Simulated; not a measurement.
**SiO2 at a changed volume — O-17 NMR of the central transition**

Cell: a diffraction structure from the COD, relaxed with PBE at fixed cell and then changed (volume scaled by 0.94, ions relaxed).

Space group P3_221 (No. 154); a = 4.8160, c = 5.2980 Å, γ = 120.00°.

| site | Wyckoff | site symmetry | x | y | z |
| --- | --- | --- | --- | --- | --- |
| Si | 3a | .2. | 0.4571 | 0.0000 | 0.6667 |
| O | 6c | 1 | 0.4048 | 0.2876 | 0.7684 |

One atom of each set is listed.

The numbers come from a DFT calculation (PBE, plane waves and PAW, scalar-relativistic, 420 eV cutoff, Γ-centred 7×7×6 k-points, Fermi–Dirac smearing 0.02 eV).

O-17 has I = 5/2 and Q = -25.58 mb (Pyykkö 2018); at 23.5 T its Larmor frequency is ν₀ = 135.7 MHz. Only the quadrupole interaction is simulated: positions count from each site's isotropic chemical shift, and J coupling is left out, as are shift anisotropy and dipolar coupling, which fast spinning averages.

Simulated pattern of one O site (fast magic-angle spinning, Gaussian broadening 0.1 kHz):

(offset (kHz), height): (-3.540, 0), (-3.450, 0), (-3.359, 5), (-3.269, 8), (-3.178, 8), (-3.088, 8), (-2.997, 8), (-2.907, 8), (-2.816, 9), (-2.726, 9), (-2.635, 9), (-2.545, 10), (-2.454, 20), (-2.364, 35), (-2.273, 39), (-2.183, 43), (-2.092, 49), (-2.002, 64), (-1.911, 94), (-1.821, 84), (-1.730, 68), (-1.640, 63), (-1.549, 60), (-1.459, 59), (-1.368, 59), (-1.278, 60), (-1.187, 61), (-1.097, 65), (-1.006, 71), (-0.916, 85), (-0.825, 100), (-0.735, 81), (-0.644, 68), (-0.554, 60), (-0.463, 55), (-0.373, 51), (-0.282, 44), (-0.192, 15), (-0.101, 0), (-0.011, 0)

(1) Which |C_Q| and η does the pattern imply?

## Answers

(1) The pattern spans 3.16 kHz before broadening and its centre of gravity is at -1.37 kHz, which fixes P_Q; the places of the horns and steps fix η. That gives P_Q = 5.57 MHz, |C_Q| = 5.47 MHz and η = 0.33. The sign of C_Q can't be read from the pattern.

At O V_zz runs parallel to the line that joins its two neighbours (within 1°).

At this changed cell the PBE pressure is 6 GPa.

Timing: the run behind this (9 atoms in its input) took 25 s on 4 threads of Intel Xeon Platinum 8259CL (Skylake/Cascade Lake), with a peak memory of 0.54 GiB. The command was `dft run input.yaml --threads 4 --pin off --max-ram 8192MiB --backend cpu --events-out ev --progress --plain --runs-dir out`. The host was shared, so the time is rough. The program was a development build.
